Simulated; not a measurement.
These are results of an electronic-structure code, DFT PBE, scalar-relativistic, plane waves, PAW, not measurements. All cells share a 420 eV cutoff and Γ-centred k meshes spaced at most about 0.3 Å⁻¹ (about 0.25 or finer for metals, 2π included). Spin is collinear in cells that carry moments; the others ran without spin or lost their moments.

Each guess is relaxed in cell and atoms at zero pressure, on a coarse mesh first where it starts far from rest and then on a converged one. The steps can't lower the symmetry of the start, but it can rise. Energies are static (0 K, no zero-point motion).

Two unrelaxed guesses for La2NbF3:

Guess 1.

Space group P-6m2 (No. 187). a = 4.001 Å, b = 4.001 Å, c = 8.616 Å, α = 90.00°, β = 90.00°, γ = 120.00°
```json
{"atom": "La", "site": "2h", "symmetry": "3m.", "x": "0.3333", "y": "0.6667", "z": "0.2423"}
{"atom": "Nb", "site": "1a", "symmetry": "-6m2", "x": "0.0000", "y": "0.0000", "z": "0.0000"}
{"atom": "F", "site": "1b", "symmetry": "-6m2", "x": "0.0000", "y": "0.0000", "z": "0.5000"}
{"atom": "F", "site": "1e", "symmetry": "-6m2", "x": "0.6667", "y": "0.3333", "z": "0.0000"}
{"atom": "F", "site": "1f", "symmetry": "-6m2", "x": "0.6667", "y": "0.3333", "z": "0.5000"}
```

Guess 2.

Space group I4/mmm (No. 139). a = 5.722 Å, b = 5.722 Å, c = 7.477 Å, α = 90.00°, β = 90.00°, γ = 90.00°
```csv
atom,site,symmetry,x,y,z
La,4c,mmm.,0.0000,0.5000,0.0000
Nb,2b,4/mmm,0.0000,0.0000,0.5000
F,4d,-4m2,0.0000,0.5000,0.2500
F,2a,4/mmm,0.0000,0.0000,0.0000
```

Question: Which guess leads to the lower structure, and by how much?

Answer: Guess 2 ends lower, by 164 meV/atom. Guess 1: P-6m2 at 19.9 Å³/atom → P-6m2 at 18.2 Å³/atom; Guess 2: I4/mmm at 20.4 Å³/atom → I4/mmm at 26.1 Å³/atom. Counting F atoms around La and Nb (those within 1.25 times the shortest such distance or 1.15 times the sum of covalent radii, 1.27 where that leaves under three; a plus sign parts nearer from farther groups; the shortest distance is added where it exceeds 1.18 times the sum of covalent radii), the end of guess 1 has La 6+3, Nb 3 and the end of guess 2 has La 2+2, Nb 8+4 from 3.7 Å. End of guess 1. Conventional cell: a = 3.998 Å, c = 7.890 Å. La is surrounded by 6 F at 2.81 Å, 1 La at 3.19 Å, 3 Nb at 3.29 Å and 3 F at 3.29 Å; around Nb lie 3 F at 2.31 Å and 6 La at 3.29 Å; F on its first site has 3 F at 2.31 Å and 6 La at 2.81 Å; 2 more sites not described. End of guess 2. Conventional cell: a = 5.772 Å, c = 9.384 Å. Around La lie 2 F at 2.35 Å, 2 F at 2.89 Å and 2 Nb at 2.89 Å; around Nb lie 4 La at 2.89 Å; F on a site of symmetry -4m2 is surrounded by 2 La at 2.35 Å; 1 more site not described.

Ends held by symmetry can be saddle points. Neither end is the lowest form computed: that has space group P6/mmm (No. 191) and lies 66 meV/atom below the better end. A magnetic state wasn't ruled out in cells without spin, among them P-6m2. The magnetic state reached may not be the lowest. Some structure types and database cells were kept out of the candidates from the start, so a known form may be missing.
